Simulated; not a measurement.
## An axial Ising model for the polytypes of MgSe

Theory: DFT PBE, scalar-relativistic, plane waves, PAW.

Cutoff 420 eV, Γ-centred meshes of like density (6×6×3 for the 6-atom cell), Gaussian smearing of 0.02 eV, energies at zero smearing and 0 K, each start's symmetry kept, no spin polarisation.

Close-packed stackings of MgSe (double layers of a tetrahedral net) were relaxed in cell and atoms. Energies are per layer, over the stacking AB. Give each step between layers a spin, σ = +1 for A→B, B→C, C→A and −1 for the reverse, and write the energy per layer as E = E₀ − J₁⟨σᵢσᵢ₊₁⟩ − J₂⟨σᵢσᵢ₊₂⟩.

```tsv
stacking	⟨σᵢσᵢ₊₁⟩	⟨σᵢσᵢ₊₂⟩	E − E(AB) (meV/layer)
AB	-1	1	0
ABC	1	1	10.5
ABCACB	0.333	-0.333	7.1
ABACBCACB	0.111	-0.333	6.0
ABCAC	0.2	0.2	6.5
ABABCBCB	-0.5	0	2.8
```

**Question.** Fit J₁ and J₂, and predict the energy of ABCB.

**Answer.** Over AB the model reads ΔE = −J₁(⟨σᵢσᵢ₊₁⟩ + 1) − J₂(⟨σᵢσᵢ₊₂⟩ − 1). Least squares on the 5 rows under AB gives J₁ = -5.25 and J₂ = 0.13 meV, with a residual of 0.04 meV rms. For ABCB the averages are 0 and -1, so ΔE = 5.5 meV a layer; the calculation gives 5.4. The two couplings carry this family well.

**Question.** Which of AB, ABC, ABAC and ABCACB does the model put lowest, and what do isolated faults cost in AB stacking?

**Answer.** Over AB the four lie at 0, −2J₁, −J₁ + 2J₂ and (4/3)(J₂ − J₁): AB 0.0, ABC 10.5, ABAC 5.5, ABCACB 7.2 meV a layer, so AB is lowest. A fault turns some spins; counting the pairs that change sign and dividing by the area of a layer's cell, (√3/2)a² = 15.61 Å² with the cells' mean a = 4.246 Å (1 meV/Å² = 16.02 mJ/m²): fault I₁ (one cubic layer) −2J₁ + 4J₂ = 11.0 meV, 11 mJ/m²; fault I₂ (two cubic layers) 4(J₂ − J₁) = 21.5 meV, 22 mJ/m². These are model values: no fault cell was computed here.

None of these stackings is the usual structure of the substance.

Cost: 6 runs of about 15 core-minutes in all, on AMD EPYC 7R43 (Zen 3) (shared hosts).